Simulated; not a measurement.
Theory: DFT PBE, scalar-relativistic, plane waves, PAW. All cells share a 420 eV cutoff and Γ-centred k meshes spaced at most about 0.3 Å⁻¹ (about 0.25 or finer for metals, 2π included). No spin polarisation.

All energies are static (0 K, no zero-point motion).

Two relaxed structures of Zr2Pb2O3:

A.

```cif
data_structure
_symmetry_space_group_name_H-M 'I2_13'
_symmetry_Int_Tables_number 199
_cell_length_a 8.8349
_cell_length_b 8.8349
_cell_length_c 8.8349
_cell_angle_alpha 90.000
_cell_angle_beta 90.000
_cell_angle_gamma 90.000
_cell_volume 689.61
loop_
_atom_site_label
_atom_site_type_symbol
_atom_site_symmetry_multiplicity
_atom_site_Wyckoff_symbol
_atom_site_fract_x
_atom_site_fract_y
_atom_site_fract_z
_atom_site_occupancy
Zr1 Zr 8 a 0.21480 0.21480 0.21480 1
Pb1 Pb 8 a 0.07505 0.57505 0.92495 1
O1 O 12 b 0.25004 0.00000 0.25000 1
```

B.

```cif
data_structure
_symmetry_space_group_name_H-M 'P4/mmm'
_symmetry_Int_Tables_number 123
_cell_length_a 3.1590
_cell_length_b 3.1590
_cell_length_c 13.1452
_cell_angle_alpha 90.000
_cell_angle_beta 90.000
_cell_angle_gamma 90.000
_cell_volume 131.18
loop_
_atom_site_label
_atom_site_type_symbol
_atom_site_symmetry_multiplicity
_atom_site_Wyckoff_symbol
_atom_site_fract_x
_atom_site_fract_y
_atom_site_fract_z
_atom_site_occupancy
Zr1 Zr 2 g 0.00000 0.00000 0.85281 1
Pb1 Pb 2 h 0.50000 0.50000 0.62174 1
O1 O 1 a 0.00000 0.00000 0.00000 1
O2 O 2 h 0.50000 0.50000 0.85191 1
```

Task: Which is lower in energy, and by how much?

Result: B is lower, by 86 meV/atom. A has space group I2_13 (No. 199), 24.6 Å³/atom and no gap on its mesh; B has space group P4/mmm (No. 123), 18.7 Å³/atom and no gap. Counting O atoms around Pb and Zr (those within 1.25 times the shortest such distance or 1.15 times the sum of covalent radii, 1.27 where that leaves under three; a plus sign parts nearer from farther groups; the shortest distance is added where it exceeds 1.18 times the sum of covalent radii), A has Zr 3, Pb 3+3 from 3.3 Å and B has Zr 1+4, Pb 1 from 3.0 Å. The denser one is the lower, and pressure would at first widen the difference. In A, around Zr lie 3 O at 1.95 Å and 1 Pb at 3.22 Å; Pb is surrounded by 1 Zr at 3.22 Å, 3 O at 3.33 Å and 3 Pb at 3.36 Å; O is surrounded by 2 Zr at 1.95 Å, 4 O at 3.12 Å and 2 Pb at 3.33 Å. In B, around Zr lie 1 O at 1.93 Å, 4 O at 2.23 Å and 4 Zr at 3.16 Å; Pb is surrounded by 1 O at 3.03 Å and 5 Pb at 3.16–3.20 Å; O on a site of symmetry 4/mmm has 2 Zr at 1.93 Å; 1 more site not described. Both come from invented guesses. The lowest form computed isn't among them: it has space group P-3m1 (No. 164), 20.1 Å³/atom and lies 23 meV/atom below the best shown.

Spin–orbit coupling, which can matter for Pb, is left out. Cells relaxed within their symmetry can be saddle points. Some candidate types were left out of the draw beforehand, so a known form may be missing.
